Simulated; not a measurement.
Two free-standing sheets computed with an electronic-structure code: MgBr2 (2H monolayer, relaxed with r2SCAN, a = 3.747 Å); TiTe2 (2H monolayer, relaxed with r2SCAN, a = 3.767 Å). Levels count from the vacuum; they are Kohn-Sham or hybrid levels of free sheets, without interface dipoles, strain from stacking or quasiparticle shifts. The cells were built from prototypes, so some may not be known phases; no magnetic order is allowed.

```
    level  MgBr2 valence top (eV)  MgBr2 conduction bottom (eV)  TiTe2 valence top (eV)  TiTe2 conduction bottom (eV)
      PBE                   -7.10                         -3.29                   -5.40                         -5.15
   r2SCAN                   -7.50                         -2.90                   -5.70                         -5.14
    HSE06                   -7.91                         -2.96                   -5.97                         -4.90
HSE06+SOC                   -7.70                         -2.96                   -5.79                         -4.88
     PBE0                   -8.28                         -2.63                   -6.31                         -4.57
```

**Work out the band offsets of the pair with HSE06+SOC.** Valence offset: -5.79 − (-7.70) = 1.91 eV, with TiTe2 on top. Conduction offset: |-2.96 − (-4.88)| = 1.92 eV, with TiTe2 lower.

**Which type of alignment is that, and where do carriers collect?** Type I: both edges of TiTe2 lie inside the gap of MgBr2, so electrons and holes collect in TiTe2. All levels in the table give this type.

**What is the lattice mismatch?** (3.767 − 3.747)/3.747 = +0.5 %, small enough for a commensurate stack with little strain.

**Do the edges of TiTe2 straddle the water redox levels at pH 0, −4.44 and −5.67 eV?** The conduction bottom, -4.88 eV, lies 0.44 eV below H⁺/H₂, and the valence top, -5.79 eV, 0.12 eV below O₂/H₂O: no.

Only the levels marked +SOC include spin-orbit coupling.

Where an edge lies off the special points, it is a point of the mesh or the k point where a search put PBE's edge or least direct gap, reused for the other functionals, whose own edges may lie a little apart; PBE's own value is read along its path and can be a few hundredths of an eV high.

The meshes of the hybrids are coarse, so their gaps aren't converged to the digits shown.

For some runs the program warns that the potential is rough where the density is thin, which bears on empty states near the vacuum.

Run times: 14 timed runs behind this (inputs of 3 atoms) took 6.3 s to 1.9 min of wall time each (median 14 s), on 2 threads of AMD EPYC 7R13 (Zen 3), plus one NVIDIA H100 GPU for 10 of the runs. Of these: PBE relaxation (2 runs), 7.6 to 8.4 s each on one NVIDIA H100 GPU, with 2 threads; r2SCAN relaxation (2 runs), 6.3 to 11 s each on one NVIDIA H100 GPU, with 2 threads; PBE band structure (2 runs), 7.7 to 13 s each on 2 threads; r2SCAN single point (2 runs), 13 to 20 s each on 2 threads; PBE0 single point (2 runs), 14 to 27 s each on one NVIDIA H100 GPU, with 2 threads; HSE06 single point (2 runs), 17 to 30 s each on one NVIDIA H100 GPU, with 2 threads. This isn't a like-for-like benchmark. The hosts were shared with other jobs. The program was a development build.
